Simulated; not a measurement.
KLuS$_{2}$: input and output

The input, for the program (plane waves, PAW):

```yaml
crystal:
  lattice:
    - [1.972731, 3.416869, 0.0]
    - [-1.972731, 3.416869, 0.0]
    - [-1.972731, 1.138953, 7.200996]
  atoms:
    - { symbol: K, position: [0.0, 0.0, 0.0] }
    - { symbol: Lu, position: [0.5, 0.0, 0.5] }
    - { symbol: S, position: [0.23407, 0.53186, 0.70221] }
    - { symbol: S, position: [0.76593, 0.46814, 0.29779] }
  symmetry: { tolerance: 0.0003 }
kpoints:
  mp_grid: { grid: [8, 8, 8], shift: [0, 0, 0] }
  band_path:
    path:
      - [0.0, 0.0, 0.0]
      - [0.0, 0.0, 0.5]
      - [0.31665557, -0.31665557, 0.18334443]
      - [0.31665557, -0.36668887, -0.18334443]
      - [0.5, 0.0, 0.0]
      - [0.0, 0.0, 0.0]
      - [0.34167222, -0.34167222, -0.34167222]
      - [0.31665557, -0.34167222, 0.0]
      - [0.0, -0.5, 0.0]
      - [0.0, 0.0, 0.0]
    npoints: 6
magnetization:
  spin_polarized: false
scf:
  occupations: { method: fermi_dirac, width: 0.0247 }
  lower_state_search: "off"
  max_iter: 200
hamiltonian:
  pseudopotentials: { kind: paw }
  xc: pbe
basis:
  ecutwfc: 420
  fft_grid_basis: typed
output:
  forces: true
  stress: true
  eigenvalues: true
  bader: true
  populations: true
  elf: true
  write_potential: true
  volumetric_format: npy
  dos:
    e_range: [-12, 8]
    de: 0.05
    projected: { site_lists: { K: [K], Lu: [Lu], S: [S] } }
checkpoint:
  read: saved_state
```

The run starts from an earlier solution of this cell. 

Parts of the output:

```
SCF iter   1: F=—  Δρ=4.15e-4  dr2=5.14e-4
SCF iter   2: F=—  Δρ=2.35e-4  dr2=1.93e-4
SCF iter   3: F=—  Δρ=1.75e-4  dr2=3.13e-5
SCF iter   4: F=—  Δρ=7.90e-5  dr2=7.46e-6
SCF iter   5: F=—  Δρ=1.85e-5  dr2=3.69e-7
SCF iter   6: F=-18081.7495 eV  Δρ=7.23e-6  dr2=5.36e-8
Free energy (F): -18081.7495 eV
Harris-Foulkes:  -18081.7495 eV  (|F-HF|=7.31e-8)
Internal energy: -18081.7495 eV  (E = F + TS)
E sigma→0 (E₀):  -18081.7495 eV
Fermi energy:    8.3337 eV
--- Forces (eV/Å), atoms counted from 1 ---
  atom   1  K      0.0000     0.0000     0.0000
  atom   2  Lu     0.0000     0.0000     0.0000
  atom   3  S      0.0000     0.0000    -0.0338
  atom   4  S      0.0000     0.0000     0.0338
--- Stress (GPa, compression-positive) ---
        1.3631       0.0000       0.0000
        0.0000       1.3631       0.0000
        0.0000       0.0000       2.0014
  P = ⅓ Tr σ = 1.5759 GPa (15.759 kbar)
--- Löwdin populations: 4 sites ---
  site symbol       q [e]
     0      K      8.2590
     1     Lu     24.3920
     2      S      6.6076
     3      S      6.6076
  spilling = 0.0029 (of n_electrons = 46.0000)
--- Bader charges: 4 sites ---
  site symbol  charge [e]  shift [e]
     0      K      0.7812     0.0000
     1     Lu      1.9196     0.0003
     2      S     -1.3504     0.0001
     3      S     -1.3504     0.0001
```

Origin: a known structure type with other elements, at an estimated volume, so it need not be a known compound.

Time and hardware: the run behind this (4 atoms in its input) took 33 s on one thread (processor not recorded). The program was a development build.
